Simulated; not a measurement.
KH (CsCl type), relaxed with r2SCAN in a plane-wave code. Space group Pm-3m (No. 221), cubic; a = 3.364 Å in the conventional setting, 19.04 Å³ an atom. K has 8 H at 2.91 Å; H has 8 K at 2.91 Å.

The axes x, y and z are those of this cell:
```yaml
crystal:
  lattice:
    - [3.36441, 0.00000, 0.00000]
    - [0.00000, 3.36441, 0.00000]
    - [0.00000, 0.00000, 3.36441]
  atoms:
    - { symbol: K, position: [0.00000, 0.00000, 0.00000] }
    - { symbol: H, position: [0.50000, 0.50000, 0.50000] }
```

Unstrained: The PBE gap is indirect, 2.251 eV (R to X), below the direct gap of 3.646 eV at R. With r2SCAN the valence top lies at R and the conduction bottom at X, 2.809 eV higher; the smallest vertical gap, at R, is 4.152 eV. The HSE06 gap is indirect, 3.195 eV (R to X), below the direct gap of 4.713 eV at R. Meshes: PBE 8×8×8, r2SCAN 8×8×8, HSE06 6×6×6. Strains are changes of length per length, and xy shears are angles. After each strain the atoms were relaxed again with r2SCAN within the symmetry that the strain leaves, so tilts or polar shifts that break it weren't tested; points keep the names that they have in the unstrained zone. Note: simulated data, non-magnetic, for a generated structure that need not be the stable one.

Question: One strain changed the r2SCAN stress by xx +3.73, yy +3.73, zz -0.02 GPa (compression positive) and the gap by -0.033 eV (PBE), -0.008 eV (r2SCAN), +0.006 eV (HSE06). Which kind of strain was it, and roughly how large?

Answer: Epitaxial -5.43 % in the xy plane, free normal strain -0.33 %. The pattern of the stress gives the kind; the size needs the stiffness, so it is an estimate.

Question: One strain changed the r2SCAN stress by xx -0.19, yy -0.19, zz +4.00 GPa (compression positive) and the gap by -0.045 eV (PBE), -0.034 eV (r2SCAN), -0.027 eV (HSE06). Which kind of strain was it, and roughly how large?

Answer: Uniaxial -5.99 % along z, other directions held. The pattern of the stress gives the kind; the size needs the stiffness, so it is an estimate.

Question: Estimate what xy shear, engineering strain (angle) -5.39 % does to the gap.

Answer: PBE: the gap goes from 2.251 to 2.254 eV (+0.003 eV). r2SCAN: the gap goes from 2.809 to 2.810 eV (+0.001 eV). HSE06: the gap goes from 3.195 to 3.199 eV (+0.004 eV). The r2SCAN energy rises by 1.1 meV an atom.

The meshes of the hybrids are coarse, so their gaps aren't converged to the digits shown.

Run times: 15 timed runs behind this (inputs of 2 atoms) took 1.4 to 84 s of wall time each (median 6.1 s), on 2 to 4 threads of Intel Xeon at 2.5 GHz (Skylake/Cascade Lake), where recorded. Among them: PBE band structure, 1.6 s on 2 threads; PBE single point (3 runs), 1.4 to 3.2 s each on 4 threads; r2SCAN single point (4 runs), 2.8 to 6.1 s each on 2 to 4 threads; r2SCAN relaxation, 6.3 s on 2 threads; PBE relaxation, 6.6 s on 2 threads; HSE06 single point (4 runs), 44 to 84 s each on 2 to 4 threads. Launch command of the longest: `dft run input.yaml --threads 4 --pin off --max-ram 3686MiB --backend cpu --events-out ev --progress --plain --runs-dir out`. This isn't a like-for-like benchmark. Some hosts were shared, and the program was a development build.
